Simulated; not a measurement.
Steps from a short run of molecular dynamics on a 2×2×1 supercell (16 atoms) of Ga₂SbP (ordering on wurtzite), relaxed with r2SCAN; forces from PBEsol, 3×3×2 mesh, Fermi-Dirac smearing of 0.146 eV, a Langevin thermostat at fixed volume, set at 1700 K. Spin polarisation is off, nuclei are classical, and the run is far too short for thermal averages. The structure comes from a prototype and may be hypothetical.

Cell vectors in Å:
```
 8.1710  0.0000  0.0000
-4.0855  7.0763  0.0000
 0.0000  0.0000  6.7573
```

Problem. At 24 fs the positions in Å are
```
P    1.901   1.312  -0.135
Sb   0.014   2.366   3.320
Ga   2.120   1.077   4.482
Ga  -0.149   2.352   0.534
P   -0.065   4.765  -0.044
Sb  -2.071   5.892   3.272
Ga  -0.065   4.824   4.428
Ga  -2.054   5.816   0.609
P    6.246   1.216  -0.032
Sb   4.113   2.289   3.326
Ga   6.152   1.125   4.233
Ga   4.083   2.460   0.743
P    3.931   4.663   0.118
Sb   2.021   5.993   3.532
Ga   4.137   4.607   4.530
Ga   2.099   5.940   0.753
```
What are the forces, and how far does the free energy (smearing included) lie above that of step 0, with the atoms on their sites?

Solution. 102.9 meV an atom; forces in eV/Å:
```
P    0.773  -0.630   2.452
Sb   0.728   0.376  -0.322
Ga  -0.434   0.403  -2.245
Ga   1.595   1.239   1.169
P    0.508  -0.219   0.689
Sb  -0.485  -0.163   0.304
Ga   0.078  -0.779  -0.742
Ga  -0.697   0.811   0.077
P   -2.444  -0.861  -0.868
Sb  -0.651   0.416   0.395
Ga   0.527   2.465   1.651
Ga  -0.119  -1.272  -0.390
P    1.271   0.613  -0.489
Sb   0.663  -3.229  -1.531
Ga  -0.354   0.441  -0.729
Ga  -0.959   0.389   0.580
```

Problem. At 30 fs the positions in Å are
```
P    1.869   1.320  -0.088
Sb   0.035   2.358   3.299
Ga   2.128   1.065   4.461
Ga  -0.159   2.358   0.500
P   -0.080   4.768  -0.028
Sb  -2.085   5.893   3.247
Ga  -0.092   4.838   4.437
Ga  -2.075   5.806   0.600
P    6.220   1.189  -0.093
Sb   4.110   2.273   3.314
Ga   6.162   1.143   4.198
Ga   4.087   2.491   0.734
P    3.933   4.643   0.128
Sb   2.025   6.002   3.566
Ga   4.143   4.602   4.582
Ga   2.087   5.960   0.761
```
What are the forces, and how far does the free energy (smearing included) lie above that of step 0, with the atoms on their sites?

Solution. 106.0 meV an atom; forces in eV/Å:
```
P    1.121  -0.819   1.293
Sb   0.671   0.563  -0.302
Ga  -0.573   0.505  -1.238
Ga   1.038   1.024   1.177
P    0.529  -0.205   0.537
Sb  -0.543  -0.318   0.506
Ga   0.194  -0.824  -0.783
Ga  -0.663   0.869   0.072
P   -2.020  -0.399  -0.489
Sb  -0.613   0.710   0.432
Ga   0.549   2.550   1.582
Ga  -0.124  -1.849  -0.236
P    0.987   1.200  -0.320
Sb   0.591  -3.517  -1.605
Ga  -0.310   0.320  -1.255
Ga  -0.835   0.190   0.629
```

Problem. At 42 fs the positions in Å are
```
P    1.833   1.337  -0.007
Sb   0.104   2.356   3.248
Ga   2.144   1.059   4.416
Ga  -0.169   2.388   0.484
P   -0.089   4.772   0.031
Sb  -2.129   5.903   3.197
Ga  -0.129   4.875   4.441
Ga  -2.147   5.807   0.593
P    6.115   1.107  -0.221
Sb   4.122   2.260   3.316
Ga   6.188   1.227   4.164
Ga   4.098   2.524   0.714
P    3.941   4.659   0.149
Sb   2.031   5.985   3.604
Ga   4.137   4.598   4.665
Ga   2.072   6.022   0.812
```
What are the forces, and how far does the free energy (smearing included) lie above that of step 0, with the atoms on their sites?

Solution. 101.6 meV an atom; forces in eV/Å:
```
P    1.472  -1.031  -0.104
Sb   0.336   0.793  -0.051
Ga  -0.708   0.523   0.026
Ga  -0.256   0.277   0.770
P    0.238   0.039  -0.049
Sb  -0.516  -0.588   1.049
Ga   0.172  -0.896  -0.486
Ga  -0.081   0.891  -0.114
P   -0.659   0.922   0.657
Sb  -0.715   1.123   0.162
Ga   0.824   1.126   0.878
Ga  -0.188  -2.298  -0.018
P    0.396   1.480   0.093
Sb   0.567  -2.257  -1.287
Ga  -0.165   0.231  -2.090
Ga  -0.717  -0.334   0.563
```

The PBEsol dynamics run behind this (16 atoms in its input) took 7.3 min on 4 threads of Arm Neoverse N1, with a peak memory of 1.7 GiB. Launch command: `dft run input.yaml --threads 4 --pin off --max-ram 3686MiB --backend cpu --events-out ev --progress --plain --runs-dir out`. The host was shared, and the program was a development build.
